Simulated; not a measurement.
Input

```yaml
crystal:
  lattice:
    - [0.0, 2.4124306289, 2.4124306289]
    - [2.4124306289, 0.0, 2.4124306289]
    - [2.4124306289, 2.4124306289, 0.0]
  atoms:
    - { symbol: Sb, position: [0.0, 0.0, 0.0] }
hamiltonian:
  xc: rpbe
  pseudopotentials:
    kind: paw
    paw:
      Sb: "pseudopotentials/Sb.paw"
basis:
  ecutwfc: 420
  fft_grid_basis: typed
kpoints:
  mp_grid: { grid: [18, 18, 18], shift: [0, 0, 0] }
magnetization:
  spin_polarized: false
scf:
  occupations: { method: fermi_dirac, width: 0.1 }
```

Terminal output

```
Engine: dft, aarch64-unknown-linux-gnu
Pseudopotentials: kind: paw
Pseudopotential: Sb, paw, valence charge 15, recommended cutoff 420 eV (normal) 
Functional definition: RPBE
  parameter kappa = 0.804
  parameter beta = 0.06672455060314922
  exchange = rpbe_x(kappa = kappa, mu = beta*pi^2/3)
  correlation = pbe_c(beta = beta)
Crystal: 1 atoms, lattice volume = 28.080 Å³
Basis set: ecut = 420 eV, 537 PW (Γ)
Bands: 12, of which v1, the nominal top of the filled ones, is band 8 counted from 1 (7 counted from 0)
Symmetry: 48 space group operations
Space group: Fm-3m (ITA 225), of the structure as read, at distance tolerance 3.0e-5 Å
k-points: 195 of 5832
Non-local potential: Sb, projectors of the file, l = 0: 2, l = 1: 2, l = 2: 2, l = 3: 2
PAW form: soft (Blöchl's): semilocal exchange-correlation on the pseudo side does not see the compensation charge
PAW frozen core: Sb, regenerated for the run's functional, and the local potential with it (the file was generated under x = pbe(κ = 0.804, μ = 0.2195149727645171), c = pbe(β = 0.06672455060314922))
PAW one-centre angular grid: Sb, 590 points (default); XC on 64 Gauss nodes
Initial density: superposition of atomic densities (neutral atoms: chi_scale 0, normalization atom), corrected by the library's trained network
Initial wavefunctions: pseudopotential atomic-orbital guess
Functional: x = rpbe, c = pbe(β = 0.06672455060314922)
SCF iter   1: F=—  HF=-6492.854834 eV  |F-HF|=—  |Δ(HF+E_count)|=         —  Δρ=2.66e-3  dr2=8.93e-4  ethr=1.77e-3  ⟨swp⟩=5.1  Hψ=13645  notcnv=0
SCF iter   2: F=—  HF=-6492.854258 eV  |F-HF|=—  |Δ(HF+E_count)|=   5.75e-4  Δρ=1.21e-3  dr2=2.96e-4  ethr=5.95e-6  ⟨swp⟩=2.0  Hψ=5142  notcnv=0
SCF iter   3: F=—  HF=-6492.854266 eV  |F-HF|=—  |Δ(HF+E_count)|=   7.78e-6  Δρ=4.38e-4  dr2=2.85e-5  ethr=1.97e-6  ⟨swp⟩=1.0  Hψ=2298  notcnv=0
SCF iter   4: F=—  HF=-6492.854268 eV  |F-HF|=—  |Δ(HF+E_count)|=   2.36e-6  Δρ=5.64e-5  dr2=9.55e-7  ethr=1.90e-7  ⟨swp⟩=3.0  Hψ=3841  notcnv=0
SCF iter   5: F=—  HF=-6492.854268 eV  |F-HF|=—  |Δ(HF+E_count)|=   7.31e-8  Δρ=2.29e-5  dr2=2.01e-7  ethr=6.37e-9  ⟨swp⟩=2.0  Hψ=3750  notcnv=0
SCF iter   6: F=-6492.854268 eV  HF=-6492.854268 eV  |F-HF|=1.10e-8  |Δ(HF+E_count)|=   1.19e-7  Δρ=5.55e-6  dr2=9.16e-9  ethr=6.67e-10  ⟨swp⟩=2.2  Hψ=4606  notcnv=0
SCF 1 converged in 6 iterations: F = -6492.854268 eV  dr2 = 9.16e-9
SCF converged after 6 iterations
Free energy (F): -6492.854268 eV
Harris-Foulkes:  -6492.854268 eV  (|F-HF|=1.10e-8)
Internal energy: -6492.830885 eV  (E = F + TS)
E sigma→0 (E₀):  -6492.842576 eV
Entropy (-TS):   -0.023384 eV (-23.384 meV/atom)
Fermi energy:    11.150589 eV
--- Per-component energies (eV) ---
  E_band       = -152.587015
  E_kinetic    = 205.443500
  E_local      = -1465.612497  (includes V_loc(G=0)·N_el)
  E_nonlocal   = 360.781393
  E_hartree    = 667.313161
  E_xc         = -138.251511
  E_vxc        = -95.548751  (∫ρ·V_xc dr)
  E_paw        = -4583.115362  (= ΣΔE_a)
  E_vpaw       = -492.281871  (= ΣTr[D̂ρ^β])
  E_aug_tail   = -0.000001  (compensation charges beyond the density's cutoff)
  E_ewald      = -1539.379746
  E_core_change = -0.009821  (= ΣΔE_core)
  E_smearing   = -0.023384  (= −TS)
  E_closure    = 0.000000  (closes the sum)
  Σ components = -6492.854268   (vs F -6492.854268, Δ=0.00e0)
```

Cost: the run behind this took 1.5 s (wall time) on 2 threads (processor not recorded). The program was a development build.
